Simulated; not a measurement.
# Cd2TeSe: a single-point run

The task is a single-point run on Cd2TeSe. The structure is shown as the input types it. The cell is built on a prototype (ordering on zincblende) and needn't be the phase found in nature.

Program: an electronic-structure code. Level of theory: density functional or hybrid calculation with the settings of its input, plane waves (as first typed). These are calculated values, not measurements.

5 further runs of the same task are left out: 2 for a known fault of the program, 3 that didn't finish.

## 1. Starting point

Symmetry: R3m, No. 160, trigonal system. The conventional cell has a = 4.491 Å, b = 4.491 Å, c = 21.990 Å, α = 90.00°, β = 90.00°, γ = 120.00°. Around Se (site symmetry 3m) lie 4 Cd at 2.65 to 2.71 Å. Around Te (site symmetry 3m) lie 4 Cd at 2.80 to 2.84 Å. Around Cd (site symmetry 3m) lie 3 Se at 2.71 Å and 1 Te at 2.84 Å. Cd (site symmetry 3m) is surrounded by 1 Se at 2.65 Å and 3 Te at 2.80 Å.

Structure file:

```cif
data_structure
_symmetry_space_group_name_H-M 'R3m:H'
_symmetry_Int_Tables_number 160
_cell_length_a 4.4906
_cell_length_b 4.4906
_cell_length_c 21.9902
_cell_angle_alpha 90.000
_cell_angle_beta 90.000
_cell_angle_gamma 120.000
_cell_volume 384.04
loop_
_atom_site_label
_atom_site_type_symbol
_atom_site_symmetry_multiplicity
_atom_site_Wyckoff_symbol
_atom_site_fract_x
_atom_site_fract_y
_atom_site_fract_z
_atom_site_occupancy
Se1 Se 3 a 0.66667 0.33333 0.33240 1
Te1 Te 3 a 0.33333 0.66667 0.16773 1
Cd1 Cd 3 a 0.33333 0.66667 0.29680 1
Cd2 Cd 3 a 0.00000 0.00000 0.11974 1
```

## 2. Input and run

Contents of input.yaml:

```yaml
crystal:
  lattice:
    - [2.2453169404, 1.2963343399, 7.3300525333]
    - [-2.2453169404, 1.2963343399, 7.3300525333]
    - [0.0, -2.5926686799, 7.3300525333]
  atoms:
    - { symbol: Se, position: [-0.0009298832, -0.0009298832, -0.0009298832] }
    - { symbol: Te, position: [0.5010622535, 0.5010622535, 0.5010622535] }
    - { symbol: Cd, position: [0.6301314978, 0.6301314978, 0.6301314978] }
    - { symbol: Cd, position: [0.1197361319, 0.1197361319, 0.1197361319] }
kpoints:
  mp_grid: { grid: [4, 4, 4] }
hamiltonian:
  xc: pbe
scf:
  occupations: { method: fixed }
  n_extra_bands: 5
  max_iter: 83
output:
  forces: true
  stress: true
  eigenvalues: true
basis:
  ecutwfc: 80
```

On the command line:

```sh
dft run input.yaml --threads 4 --pin off --max-ram 3686MiB --backend cpu --events-out ev --progress --plain --runs-dir out
```

What happens when this is run?

The program finished normally, with warnings (band overlap at count, cutoff below recommended, metallic iterate). It gives a pressure of -100 GPa and a largest force of 9.2 eV/Å, which is large.

Look at the input: basis.ecutwfc is 80. The basis cutoff is far too low: the plane waves can't represent the orbitals near the cores. The potentials' recommended cutoff is 420 eV.

To check: delete basis.ecutwfc (the default then holds).

Of two timed runs behind this (inputs of 4 atoms), the shorter took 0.79 s of wall time and the longer 2 s, on 4 threads of Arm Neoverse V1. Of these: PBE single point, 2 s. The hosts were shared, so the times are rough. The program was a development build.
